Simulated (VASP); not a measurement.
Wanted: the native input for a VASP 6.6.1 run.

```yaml
Task: single point
Functional: PBE
Potentials_or_basis: VASP PAW PBE potentials, release 64 (K_sv, H)
Cutoff: 520 eV
k_mesh: 6 × 6 × 4
Occupations: gaussian, width 0.01 eV
Spin: no spin polarisation
Dipole_correction: no
Further_INCAR_settings: ALGO = Normal; EDIFF = 1e-06; NBANDS = 18
```

The structure of KH lies in POSCAR:

```
KH
1.0
    3.8961129364      0.0000000000      0.0000000000
   -1.9480564682      3.3741327790      0.0000000000
    0.0000000000      0.0000000000      6.8644591040
K H
2 2
Direct
    0.0000000000      0.0000000000      0.0000000000
    0.0000000000      0.0000000000      0.5000000000
    0.3333333333      0.6666666667      0.2500000000
    0.6666666667      0.3333333333      0.7500000000
```

The cell was built by a generator and needn't be a form met in nature.

The input as run:

INCAR

```
SYSTEM = KH
PREC = Accurate
ENCUT = 520
EDIFF = 1E-6
ISMEAR = 0
SIGMA = 0.01
LREAL = .False.
LASPH = .True.
NELM = 100
ALGO = Normal
ISIF = 2
LWAVE = .False.
LCHARG = .False.
GGA = PE
NBANDS = 18
```

KPOINTS

```
regular mesh
0
Gamma
  6 6 4
  0 0 0
```

Potentials or basis: VASP PAW PBE potentials, release 64 (K_sv, H).

Run with:

```console
$ cat potpaw_PBE.64/K_sv/POTCAR potpaw_PBE.64/H/POTCAR > POTCAR
$ mpirun -np 1 vasp_std > vasp.out
```

Results of the run:

* Pressure: 0.4 GPa
* Band gap on the k mesh: 3.43 eV, indirect (least direct gap 3.51 eV)

Wall time 27 s on 1 thread of Intel(R) Xeon(R) Platinum 8488C (Sapphire Rapids), with other jobs on the host, peak memory 0.21 GiB.
